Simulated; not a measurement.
SrTa2O5: a bulk modulus from differences

The structure comes from a proposed guess, relaxed at this level; another structure or a mixture of phases may lie lower.

Theory: DFT PBE, scalar-relativistic, plane waves, PAW. Plane waves to 420 eV, an 8×8×8 mesh through Γ for the 8-atom cell and 0.10 eV Gaussian smearing; no spin polarisation.

```cif
data_structure
_symmetry_space_group_name_H-M 'Cmmm'
_symmetry_Int_Tables_number 65
_cell_length_a 4.1358
_cell_length_b 12.2890
_cell_length_c 3.9752
_cell_angle_alpha 90.000
_cell_angle_beta 90.000
_cell_angle_gamma 90.000
_cell_volume 202.04
loop_
_atom_site_label
_atom_site_type_symbol
_atom_site_symmetry_multiplicity
_atom_site_Wyckoff_symbol
_atom_site_fract_x
_atom_site_fract_y
_atom_site_fract_z
_atom_site_occupancy
Sr1 Sr 2 b 0.50000 0.00000 0.00000 1
Ta1 Ta 4 j 0.50000 0.33425 0.50000 1
O1 O 4 i 0.50000 0.34250 0.00000 1
O2 O 2 d 0.00000 0.00000 0.50000 1
O3 O 4 j 0.50000 0.15652 0.50000 1
```

The cell was set to several volumes, with shape and atoms relaxed at each where symmetry leaves them free. Pressure is positive in compression, and energies count from the lowest row. No row has a gap on its mesh.

```csv
row,V (Å³/atom),P (GPa),ΔE (meV/atom)
1,11.112,32.79,138.6
2,11.491,22.51,73.5
3,11.870,?,?
4,12.249,6.35,7.3
5,12.627,0.02,0.0
6,13.006,-5.36,6.5
7,13.385,-9.93,24.7
8,13.890,-14.93,64.2
```

Question: Find B = −V·ΔP/ΔV from rows 4 and 6 and from rows 1 and 2, and from the two its slope B′ and its value B0 at zero pressure.

Answer: Rows 4 and 6 give −(12.249 + 13.006)/2 × (-5.36 − (6.35))/(13.006 − 12.249) = 195.3 GPa at a mean pressure of 0.49 GPa. Rows 1 and 2 give −(11.112 + 11.491)/2 × (22.51 − (32.79))/(11.491 − 11.112) = 306.5 GPa at a mean pressure of 27.65 GPa. So B′ = (306.5 − 195.3)/(27.65 − (0.49)) = 4.09 and B0 = 195.3 − 4.09 × (0.49) = 193.3 GPa. A third-order Birch–Murnaghan fit to all the energies gives B0 = 193.7 GPa and B′ = 4.4.

Question: Estimate the pressure and energy of row 3.

Answer: From row 5, V0 = 12.627 × (1 + (0.02)/193.3) = 12.628 Å³/atom. Murnaghan's form P = (B0/B′)·[(V0/V)^B′ − 1] gives (193.3/4.09) × [(12.628/11.870)^4.09 − 1] = 13.62 GPa; the computed pressure is 13.78 GPa, so the estimate is off by -0.16 GPa. The work of compression from row 4, with the mean of the two pressures, gives ΔE = 7.3 + (13.62 + 6.35)/2 × (12.249 − 11.870)/160.2 × 1000 = 30.9 meV/atom (1 eV/Å³ = 160.2 GPa); the computed value is 30.9 meV/atom.

Spin–orbit coupling, which can matter for Ta, is left out. All volumes keep the k mesh of the relaxed cell. A later test with randomly moved atoms came back to the same energy, though modes that don't fit the test's cell weren't probed.

The compression curve describes a fairly stiff oxide, with a bulk modulus near 193 GPa that rises steadily as the cell shrinks and falls as it is stretched. The likely reason is the framework of edge- and corner-sharing TaO6 octahedra: shortening strong Ta–O bonds brings steep closed-shell repulsion, while the larger, more ionic Sr–O contacts probably resist less. Formal charges give Ta(IV) with one d electron, so the missing gap fits partly filled t2g-derived bands, and the short Ta–Ta contacts across shared edges suggest some direct metal–metal bonding as well.

The slope of 4.09 is an average over a wide pressure range, whereas the fitted 4.4 applies at zero pressure. Since B′ normally declines under compression, the two are compatible, and holding it constant at the lower value also helps explain why the pressure of row 3 comes out slightly low. Their agreement shows a consistent equation of state, but says nothing about how the compression is shared among the three axes.

Wall time of the runs, where recorded: PBE cell relaxation (2 runs, 8 to 16 atoms), 1.9 to 2.9 min each; PBE fixed-volume relaxation (7 runs, 8 atoms), 2.2 to 3.1 min each. They ran on one thread of Arm Neoverse V1. Launch command: `dft run input.yaml --threads 1 --pin off --max-ram 2560MiB --backend cpu --events-out ev --progress --plain --runs-dir out`. Each time covers all that its run computed. The hosts were shared, so the times are rough. The program was a development build.
